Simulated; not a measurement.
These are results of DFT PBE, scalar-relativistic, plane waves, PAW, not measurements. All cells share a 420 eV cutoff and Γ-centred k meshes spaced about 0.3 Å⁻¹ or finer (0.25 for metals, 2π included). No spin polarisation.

This relaxed SnGe cell comes from a structure search over trial cells.

Space group R-3m:H (No. 166). a = 4.396 Å, b = 4.396 Å, c = 21.549 Å, α = 90.00°, β = 90.00°, γ = 120.00°
```csv
atom,site,symmetry,x,y,z
Sn,6c,3m,0.6667,0.3333,0.7665
Ge,6c,3m,0.3333,0.6667,0.7246
```

Question: Is this structure dynamically stable?

Answer: As far as tested, yes. The phonons on a 2×2×2 q mesh of the computed 4-atom cell show no imaginary mode. (Phonon run: 12×12×12 k mesh, Gaussian smearing of 0.10 eV.) After random moves of the atoms it relaxes back. The optical modes at Γ run from 43 to 237 cm⁻¹. Sn has 3 Ge at 2.69 Å and 1 Sn at 2.88 Å; Ge has 1 Ge at 2.50 Å and 3 Sn at 2.69 Å.

Phonons of metals hang on the k mesh and the smearing.

Wall time of the runs, where recorded: PBE cell relaxation (4 atoms), 3.7 min on one thread; PBE phonon run, 51 min on 3 threads. They ran on Intel Xeon at 2.7 GHz. The times give a sense of scale, and aren't a controlled comparison. The hosts were shared, and the program was a development build.
